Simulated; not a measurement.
**Structures of TlO3: which is lowest?**

Plane-wave DFT with scalar-relativistic PAW potentials, cutoff 420 eV, Γ-centred meshes chosen by cell and gap, Gaussian smearing with energies taken to zero width. Every cell was relaxed (cell and atoms) in a run of its own, within the symmetry of its start. Functional: PBE.

Relaxed structures (starts from databases or built by putting these elements on another compound's sites):
A. Pm-3n, 8 atoms in the computed cell, a = 4.435 Å; sites (symmetry × multiplicity) Tl m-3. × 2, O -4m.2 × 6; start: built
B. P6_3/mmc, 8 atoms in the computed cell, a = 4.668 Å, c = 5.015 Å; sites (symmetry × multiplicity) Tl -6m2 × 2, O mm2 × 6; start: built

**Question.** Rank them by energy. Could pressure change the order?

**Answer.**
| structure | group | E − E(lowest) (meV/atom) | V (Å³/atom) | gap on mesh (eV) |
| --- | --- | --- | --- | --- |
| A | Pm-3n | 0.0 | 10.90 | 0.00 |
| B | P6_3/mmc | 119 | 11.83 | 0.00 |

A is lowest, 119 meV/atom under B. The lowest is also the densest of these, so pressure wouldn't bring one of the others in at first order. Other structures may lie lower than all of these, and vibrations aren't counted.

Spin-orbit coupling is left out, which matters for the bands of heavy elements. For Tl, Pb and Bi spin-orbit coupling shifts energies too.

Of two timed runs behind this (PBE cell relaxation; inputs of 8 atoms), the shorter took 29 s of wall time and the longer 3.4 min, on one thread of Arm Neoverse V1. Launch command: `dft run input.yaml --threads 1 --pin off --max-ram 2560MiB --backend cpu --events-out ev --progress --plain --runs-dir out`. The hosts were shared with other jobs. The program was a development build.
